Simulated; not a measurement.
MgBr2 built on the CdI2 prototype, relaxed with r2SCAN+rVV10 in a PAW code. It is trigonal, P-3m1 (No. 164); conventional cell a = 3.827 Å, c = 6.269 Å, 26.51 Å³ an atom. Around Mg lie 6 Br at 2.67 Å; around Br lie 3 Mg at 2.67 Å.

The axes x, y and z are those of this cell:
```
Mg Br
1.0
     3.82742    0.00000    0.00000
    -1.91371    3.31464    0.00000
     0.00000    0.00000    6.26934
Mg Br
1 2
Direct
  0.00000 0.00000 0.00000
  0.33333 0.66667 0.23923
  0.66667 0.33333 0.76077
```

Unstrained: PBE gives a direct gap of 4.363 eV at Γ. r2SCAN gives a direct gap of 5.203 eV at Γ. The HSE06 gap is direct at Γ: 5.584 eV. Meshes: PBE 12×12×4, r2SCAN 12×12×4, HSE06 6×6×4. Strains are changes of length per length, and xy shears are angles. After each strain the atoms were relaxed again with r2SCAN+rVV10 within the symmetry that the strain leaves, so tilts or polar shifts that break it weren't tested; points keep the names that they have in the unstrained zone. Spin-unpolarised throughout; all numbers are computed.

Q: Estimate what uniaxial -5.0 % along x, other directions held does to the gap.

A: PBE: the gap goes from 4.363 to 4.478 eV (+0.115 eV). r2SCAN: the gap goes from 5.203 to 5.336 eV (+0.133 eV). HSE06: the gap goes from 5.584 to 5.703 eV (+0.119 eV).

Q: Estimate what epitaxial -2.0 % in the xy plane, free normal strain +1.06 % does to the gap.

A: PBE: the gap goes from 4.363 to 4.596 eV (+0.233 eV). r2SCAN: the gap goes from 5.203 to 5.453 eV (+0.250 eV). HSE06: the gap goes from 5.584 to 5.822 eV (+0.238 eV).

Q: Estimate what xy shear, engineering strain (angle) +5.0 % does to the gap.

A: PBE: the gap goes from 4.363 to 4.328 eV (-0.035 eV). r2SCAN: the gap goes from 5.203 to 5.166 eV (-0.037 eV). HSE06: the gap goes from 5.584 to 5.546 eV (-0.038 eV).

Q: Estimate what uniaxial +5.0 % along z, other directions held does to the gap.

A: PBE: the gap goes from 4.363 to 4.521 eV (+0.158 eV). r2SCAN: the gap goes from 5.203 to 5.354 eV (+0.151 eV). HSE06: the gap goes from 5.584 to 5.733 eV (+0.149 eV).

Q: Apply isotropic +5.0 % on every length. How far does the gap move, against the unstrained cell?

A: PBE: the gap goes from 4.363 to 3.984 eV (-0.379 eV); least and direct gap lie within 0.04 eV, so its kind isn't settled. r2SCAN: the gap goes from 5.203 to 4.776 eV (-0.427 eV); least and direct gap lie within 0.04 eV, so its kind isn't settled. HSE06: the gap goes from 5.584 to 5.184 eV (-0.400 eV).

Spin-orbit coupling is left out.

The meshes of the hybrids are coarse, so their gaps aren't converged to the digits shown.

Wall time of the runs with 3 atoms in the input: PBE single point (6 runs), 4.1 to 14 s each; r2SCAN single point (6 runs), 9.4 to 29 s each; HSE06 single point (6 runs), 2 to 5 min each. They ran on 2 threads (processor not recorded). The times give a sense of scale, and aren't a controlled comparison. The program was a development build.
